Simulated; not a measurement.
**LuSnAu: reading a single point**

```xyz
6
Lattice="4.5060 0.0000 0.0000 -2.2530 3.9023 0.0000 0.0000 0.0000 7.3226" Properties=species:S:1:pos:R:3 pbc="T T T"
Sn   -0.0002    2.6017    2.1133
Sn    2.2528    1.3006    5.7746
Lu    0.0000    0.0000    7.2794
Lu    0.0000    0.0000    3.6181
Au   -0.0002    2.6017    5.1258
Au    2.2528    1.3006    1.4645
```

The numbers come from plane-wave PAW DFT: r2SCAN, no spin polarisation, 500 eV, 7×7×4 Γ-centred k points, methfessel-paxton occupations (width 0.1368 eV). Nothing was relaxed.

Problem. Where is the largest force?

Solution. The largest is on Lu3 (and as large on other atoms): 0.64 eV/Å, components (0.00, 0.00, 0.64). It makes 120° with the line to a nearest neighbour, Sn2 at 3.01 Å.

Problem. Which element gives electrons and which takes them?

Solution. Bader charges in e: Lu +1.66, Sn -0.22, Au -1.44. In the mean Lu gives up most and Au takes most.

Problem. Is it stable against the elements?

Solution. -0.75 eV an atom against the elements' usual phases (free molecules for gases, crystals otherwise, with no correction for O₂ or N₂), so it is bound against them; other compounds may still compete. Relaxing would lower it.

Problem. Describe some of the short contacts.

Solution. Sn–Au at 2.68 Å: least valence density 0.41 e/Å³ and ELF 0.37 there. Sn–Lu at 3.01 Å: least valence density 0.20 e/Å³ and ELF 0.20 there. Lu–Au at 3.01 Å: least valence density 0.22 e/Å³ and ELF 0.15 there. Both are smooth PAW fields, read partly inside the augmentation spheres.

Problem. Metal or insulator?

Solution. It is a metal, with about 0.57 states/eV a cell as the mean within 0.25 eV of the Fermi level, mostly Lu d (60 %) and Sn p (16 %).

Origin: a known structure type with other elements, at an estimated volume, so it need not be a known compound.

Timing: the run behind this (6 atoms in its input) took 2.9 min (wall time) on one thread (processor not recorded). The program was a development build.
